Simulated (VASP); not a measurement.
## Na2Se in VASP 6.6.1, single-point calculation

INCAR

```
LWAVE = .FALSE.
ISIF = 2
NELM = 91
LREAL = .FALSE.
EDIFF = 1E-7
NELMIN = 4
ALGO = Conjugate
ISMEAR = -1
NSW = 0
LCHARG = .FALSE.
NBANDS = 17
GGA = PE
PREC = Accurate
ENCUT = 300
IBRION = -1
SIGMA = 0.02
LASPH = .TRUE.
```

KPOINTS

```
KPOINTS created by Atomic Simulation Environment
0
Gamma
6 6 6
0 0 0
```

POSCAR

```
Se Na
 1.0000000000000000
     0.0000000000000000    3.1936547969000002    3.1936547969000002
     3.1936547969000002    0.0000000000000000    3.1936547969000002
     3.1936547969000002    3.1936547969000002    0.0000000000000000
 Se  Na
   1   2
Cartesian
  0.0000000000000000  0.0000000000000000  0.0000000000000000
  1.5968273984499999  1.5968273984499999  1.5968273984499999
  4.7904821953499992  4.7904821953499992  4.7904821953499992
```

The recommended PBE PAW datasets give the neutral cell 20 valence electrons.

Command

```
mpirun -np 1 vasp_std
```

Question: How does this run end, and what does it give?

Answer: It converged. Results: gap between bands v and c on the k mesh 2.64 eV; least direct gap on the k mesh 2.64 eV; pressure 7.9 GPa. Band v is the last that the valence electrons fill when counted band by band, and c is the next.

OSZICAR

```
N       E                     dE             d eps       ncg     rms           ort
DAV:   1     0.121186702939E+03    0.12119E+03   -0.76281E+03   272   0.101E+03
DAV:   2    -0.190759805101E+01   -0.12309E+03   -0.11941E+03   272   0.260E+02
DAV:   3    -0.950138454809E+01   -0.75938E+01   -0.75682E+01   272   0.715E+01
DAV:   4    -0.960313896752E+01   -0.10175E+00   -0.10172E+00   272   0.874E+00
DAV:   5    -0.960443136850E+01   -0.12924E-02   -0.12924E-02   272   0.980E-01
SDA:   6    -0.839642693512E+01    0.12080E+01   -0.12924E-02   272   0.215E+01   0.000E+00
CGA:   7    -0.894299516748E+01   -0.54657E+00   -0.54770E+00   272   0.257E+00  -0.106E-01
CGA:   8    -0.899063032091E+01   -0.47635E-01   -0.47631E-01   272   0.911E-01   0.333E-03
CGA:   9    -0.901845862647E+01   -0.27828E-01   -0.27849E-01   272   0.168E-01  -0.185E-03
CGA:  10    -0.902478187554E+01   -0.63232E-02   -0.63251E-02   272   0.349E-02  -0.136E-04
CGA:  11    -0.902557962151E+01   -0.79775E-03   -0.79776E-03   272   0.856E-03   0.940E-05
CGA:  12    -0.902579770426E+01   -0.21808E-03   -0.21821E-03   272   0.118E-03  -0.533E-05
CGA:  13    -0.902583518392E+01   -0.37480E-04   -0.37462E-04   272   0.197E-04   0.202E-06
CGA:  14    -0.902584095789E+01   -0.57740E-05   -0.57450E-05   272   0.461E-05   0.582E-06
CGA:  15    -0.902584257968E+01   -0.16218E-05   -0.16929E-05   272   0.140E-05  -0.642E-06
CGA:  16    -0.902584294959E+01   -0.36991E-06   -0.37153E-06   272   0.261E-06  -0.316E-07
CGA:  17    -0.902584304049E+01   -0.90897E-07   -0.89914E-07   272   0.586E-07   0.108E-07
   1 F= -.90258430E+01 E0= -.90258430E+01  d E =-.892866E-12
```

Standard output (part)

```
POSCAR found type information on POSCAR SeNa
 POSCAR found :  2 types and       3 ions
 LDA part: xc-table for (Slater+PW92), standard interpolation
 POSCAR, INCAR and KPOINTS ok, starting setup
 WAVECAR not read
 entering main loop
 gam= 0.000 g(H,U,f)=  0.145E+01 0.706E+00 0.137E-12 ort(H,U,f) = 0.000E+00 0.000E+00 0.000E+00
 gam= 0.000 trial= 0.400  step=  0.5087 mean=  0.4000
 gam= 0.119 g(H,U,f)=  0.203E+00 0.542E-01 0.686E-15 ort(H,U,f) =-0.213E+00 0.203E+00 0.141E-14
 gam= 0.119 trial= 0.411  step=  0.3728 mean=  0.4109
 gam= 0.355 g(H,U,f)=  0.700E-01 0.211E-01 0.102E-14 ort(H,U,f) =-0.479E-01 0.482E-01 0.167E-14
 gam= 0.355 trial= 0.407  step=  0.6107 mean=  0.4071
 gam= 0.185 g(H,U,f)=  0.147E-01 0.208E-02 0.682E-12 ort(H,U,f) =-0.124E-01 0.122E-01 0.392E-11
 gam= 0.185 trial= 0.427  step=  0.7539 mean=  0.4274
 gam= 0.208 g(H,U,f)=  0.343E-02 0.584E-04 0.190E-14 ort(H,U,f) =-0.556E-03 0.542E-03 0.370E-13
 gam= 0.208 trial= 0.460  step=  0.4573 mean=  0.4601
 gam= 0.245 g(H,U,f)=  0.846E-03 0.102E-04 0.845E-16 ort(H,U,f) =-0.459E-04 0.553E-04-0.303E-14
 gam= 0.245 trial= 0.460  step=  0.5084 mean=  0.4598
 gam= 0.137 g(H,U,f)=  0.114E-03 0.391E-05 0.155E-14 ort(H,U,f) =-0.738E-05 0.204E-05-0.352E-14
 gam= 0.137 trial= 0.465  step=  0.6413 mean=  0.4647
 gam= 0.168 g(H,U,f)=  0.179E-04 0.180E-05 0.119E-14 ort(H,U,f) =-0.221E-05 0.241E-05 0.996E-15
 gam= 0.168 trial= 0.482  step=  0.5820 mean=  0.4823
...
```

On sound settings PBE gives a gap of 2.65 eV on its mesh and a pressure of 7.9 GPa for the intended cell.

The VASP run behind this (3 atoms in its input) took 7.1 s of wall time on one MPI rank of Intel Xeon 6975P-C. The host was shared with other jobs.
